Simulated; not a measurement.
# A N vacancy in β-Si3N4, 41 atoms, charge 0 (first site at 0.333, 0.667, 0.417 in fractions of the cell)

All numbers come from an electronic-structure code (PAW, plane waves, no spin–orbit coupling) at the single k point (¼, ¼, ¼) without its symmetry partners. The atoms were relaxed with PBEsol in a fixed cell; other functionals are single points on those atoms unless said otherwise. The valence top and gap of the host come from its small cell on a dense mesh, with the band extrema sought between the mesh points, lined up by the mean potential, PBEsol gap 4.19 eV, HSE06 gap 5.76 eV.

Cell: a = 7.625 Å, b = 7.625 Å, c = 8.731 Å, α = 90.00°, β = 90.00°, γ = 120.00°.

Nearest atoms after relaxation, from the placed atom (for vacancies from the middle of the vacant sites): Si at 1.46 Å, Si at 1.71 Å, Si at 1.74 Å, N at 2.73 Å, N at 2.74 Å, N at 2.77 Å, N at 2.77 Å, N at 2.83 Å.

Chemical potentials μ are those of reference phases of the elements at zero temperature by the same functional (the usual solids, diamond for C, grey Sn, and the molecules H2, N2, O2, F2, Cl2, Br2 and S8).

```csv
functional,E(defect) − E(host) − Σ nμ + q·E_VBM (eV),monopole (eV),alignment (eV),formation energy at E_F = VBM (eV),moment (μB),"wall time, shared host"
PBEsol,5.57,0.00,0.00,5.57,1.0,5.7 s on NVIDIA GB300 (relaxation)
```

(1) Estimate the formation energy and moment that HSE06 gives on these atoms.

HSE06 one-electron levels near the gap (the ten most localised at most), from the host's valence top:

```
level (eV)  spin  filling  atoms sharing it  element of the atom with most weight
      2.07    up     1.00               7.5                                    Si
      3.91  down     0.00               7.8                                    Si
      4.56    up     0.00               8.3                                    Si
      4.80  down     0.00               8.9                                    Si
      5.47    up     0.00              11.7                                    Si
      5.69  down     0.00              11.8                                    Si
```

All elements are taken at their own reference at once; growth conditions shift these energies, within the limits that competing phases set.

One k point and a cell of this size can leave errors of several tenths of an eV in such numbers.

## Answers

(1) 5.88 eV at E_F = VBM, moment 1.0 μB.
